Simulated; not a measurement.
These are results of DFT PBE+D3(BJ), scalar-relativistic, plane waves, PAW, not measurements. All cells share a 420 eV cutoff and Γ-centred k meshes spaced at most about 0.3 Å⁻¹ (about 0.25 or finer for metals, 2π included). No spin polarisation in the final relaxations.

Temperature and zero-point effects are left out.

Two relaxed structures of GaAs:

A.

Space group P6_3/mmc (No. 194). a = 4.080 Å, b = 4.080 Å, c = 7.032 Å, α = 90.00°, β = 90.00°, γ = 120.00°
| atom | site | symmetry | x | y | z |
| --- | --- | --- | --- | --- | --- |
| Ga | 2b | -6m2 | 0.0000 | 0.0000 | 0.7500 |
| As | 2d | -6m2 | 0.3333 | 0.6667 | 0.7500 |

B.

Space group P-6m2 (No. 187). a = 4.073 Å, b = 4.073 Å, c = 4.376 Å, α = 90.00°, β = 90.00°, γ = 120.00°
```tsv
atom	site	symmetry	x	y	z
Ga	1e	-6m2	0.6667	0.3333	0.0000
As	1a	-6m2	0.0000	0.0000	0.0000
```

Task: Which is lower in energy, and by how much?

Result: A is lower, by 70 meV/atom. A has space group P6_3/mmc (No. 194), 25.3 Å³/atom and no gap on its mesh; B has space group P-6m2 (No. 187), 31.4 Å³/atom and no gap. Even the lower one lies +0.20 eV/atom against the reference forms of the elements (uncorrected), so neither is stable at this level. In A, around Ga lie 3 As at 2.36 Å; As has 3 Ga at 2.36 Å. In B, Ga is surrounded by 3 As at 2.35 Å; around As lie 3 Ga at 2.35 Å. Both come from invented guesses. The part of the Crystallography Open Database at hand lists GaAs in space group No. 216, which no cell shown has.

Cells relaxed within their symmetry can be saddle points.

Timing: of two of the runs behind this (PBE+D3(BJ) cell relaxation; inputs of 2 to 4 atoms), the shorter took 76 s of wall time and the longer 19 min, on one thread of Arm Neoverse N1. Launch command: `dft run input.yaml --threads 1 --pin off --max-ram 2560MiB --backend cpu --events-out ev --progress --plain --runs-dir out`. The hosts were shared, so the times are rough. The program was a development build.
